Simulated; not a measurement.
Computed with an electronic-structure code, DFT PBE, scalar-relativistic, plane waves, PAW. All cells share a 420 eV cutoff and Γ-centred k meshes spaced at most about 0.3 Å⁻¹ (about 0.25 or finer for metals, 2π included). No spin polarisation.

Temperature and zero-point effects are left out.

Compare these two cells of Al₃Sb₂P, each relaxed at this level.

A.

```
CELL_PARAMETERS angstrom
4.07830 0.00000 0.00000
0.00000 4.07830 0.00000
0.00000 0.00000 8.59863
ATOMIC_POSITIONS crystal
Al 0.50000 0.00000 0.01602
Al 0.00000 0.50000 0.01602
Al 0.00000 0.00000 0.21556
Sb 0.50000 0.50000 0.37330
Sb 0.00000 0.00000 0.52633
P 0.50000 0.50000 0.85277
```

B.

```
CELL_PARAMETERS angstrom
1.70301 -10.97804 0.00000
1.70301 10.97804 0.00000
0.00000 0.00000 3.56391
ATOMIC_POSITIONS crystal
Al 0.50000 0.50000 0.50000
Al 0.29926 0.70074 0.00000
Al 0.70074 0.29926 0.00000
Sb 0.12603 0.87397 0.50000
Sb 0.87397 0.12603 0.50000
P 0.00000 0.00000 0.00000
```

Question: Which form is favoured at zero pressure, and by what margin per atom?

Answer: A is lower, by 95 meV/atom. A has space group P4mm (No. 99), 23.8 Å³/atom and no gap on its mesh; B has space group Cmmm (No. 65), 22.2 Å³/atom and no gap. Counting P or Sb atoms around Al (for each partner element, those within 1.25 times its shortest distance or 1.15 times the sum of covalent radii, where it is the nearest in units of that sum or under 1.3; a plus sign parts groups by distance over the sum of covalent radii; a slash parts the counts of unlike sites), A has Al 2/1+4 and B has Al 4/4+4. Even the lower one lies +0.08 eV/atom against the reference forms of the elements (uncorrected), so neither is stable at this level. Both come from invented guesses.

No dispersion correction is applied, so the spacing and binding between layers, chains or molecules are poorly described (P4mm), and this can change margins and order among such cells. These runs have no spin–orbit coupling, which can matter for Sb. Cells relaxed within their symmetry can be saddle points.
